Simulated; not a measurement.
## Trial structures of Al3GaN4: starts and ends

The calculation used DFT PBE, scalar-relativistic, plane waves, PAW. All cells share a 420 eV cutoff and Γ-centred k meshes spaced at most about 0.3 Å⁻¹ (2π included). No spin polarisation in the final relaxations.

Each guess was relaxed in cell and atoms at zero pressure, within the symmetry of its start. All energies are static (0 K, no zero-point motion). Coordination counts N atoms around Al and Ga (those within 1.25 times the shortest such distance or 1.15 times the sum of covalent radii). For orderings, «n of Z unlike» gives the unlike atoms among the Z nearest shared sites at the start, averaged over those sites.

| guess | made from | start group | V start (Å³/atom) | end group | V end (Å³/atom) | coordination at the end | gap on mesh (eV) | E over the lowest end (meV/atom) |
| --- | --- | --- | --- | --- | --- | --- | --- | --- |
| 1 | Al/Ga on zinc blende sites, 6.0 of 12 unlike | I-42m | 13.3 | I-42m | 10.9 | Al 4, Ga 4 | 3.30 | 0 |
| 2 | Al/Ga on zinc blende sites, 4.0 of 12 unlike | P-4m2 | 13.3 | ? | ? | ? | ? | ? |
| 3 | Al/Ga on rock salt sites, 5.0 of 12 unlike | Cmmm | 13.3 | Cmmm | 8.8 | Al 6, Ga 6 | 2.54 | 253 |
| 4 | Al/Ga on rock salt sites, 6.0 of 12 unlike | I4/mmm | 13.3 | I4/mmm | 8.8 | Al 6, Ga 6 | 2.28 | 255 |
| 5 | Al/Ga on rock salt sites, 4.0 of 12 unlike | P4/mmm | 13.3 | P4/mmm | 8.8 | Al 6, Ga 6 | 2.33 | 253 |

Guess 2 as it starts:

```
CELL_PARAMETERS angstrom
3.35223 0.00000 0.00000
0.00000 3.35223 0.00000
0.00000 0.00000 9.48153
ATOMIC_POSITIONS crystal
Al 0.50000 0.50000 0.25000
Al 0.00000 0.00000 0.50000
Al 0.50000 0.50000 0.75000
Ga 0.00000 0.00000 0.00000
N 0.50000 0.00000 0.12500
N 0.00000 0.50000 0.37500
N 0.50000 0.00000 0.62500
N 0.00000 0.50000 0.87500
```

Question: Predict the end of this guess and its energy over the lowest end.

Answer: It ends in Al and Ga ordered on zinc blende sites, space group P-4m2 (No. 115), with a = 3.142 Å, c = 8.860 Å, 10.9 Å³/atom and a gap of 3.21 eV; its coordination is Al 4, Ga 4. It lies 2 meV/atom over the lowest end, within the noise of guess 1 and below guess 5. Counting N atoms around Al and Ga, this end and the lowest (guess 1) both have Al 4, Ga 4.

Space group P-4m2 (No. 115). a = 3.142 Å, b = 3.142 Å, c = 8.860 Å, α = 90.00°, β = 90.00°, γ = 90.00°
| atom | site | symmetry | x | y | z |
| --- | --- | --- | --- | --- | --- |
| Al | 2f | 2mm. | 0.5000 | 0.5000 | 0.2542 |
| Al | 1d | -4m2 | 0.0000 | 0.0000 | 0.5000 |
| Ga | 1a | -4m2 | 0.0000 | 0.0000 | 0.0000 |
| N | 2g | 2mm. | 0.5000 | 0.0000 | 0.1328 |
| N | 2g | 2mm. | 0.0000 | 0.5000 | 0.3770 |

Formation energies are uncorrected and refer to the elements' standard structures at the same level (N₂ as a molecule).

Question: Is the lowest end bound against the elements?

Answer: Yes: its formation energy is −1.120 eV/atom. It lies below the elements, which doesn't yet make it stable against other compounds or structures.

Kohn–Sham gaps at this level usually fall short of measured ones. Cells relaxed within their symmetry can be saddle points. A lower structure may well exist outside this small set. Some types were kept out of the candidates beforehand, so the set may lack a known form.

Cost: 5 of the runs behind this (PBE cell relaxation; inputs of 8 atoms) needed 20 to 70 s of wall time each (median 35 s), on one thread of Intel Xeon at 2.7 GHz. Launch command: `dft run input.yaml --threads 1 --pin off --max-ram 2560MiB --backend cpu --events-out ev --progress --plain --runs-dir out`. The hosts were shared with other jobs. The program was a development build.
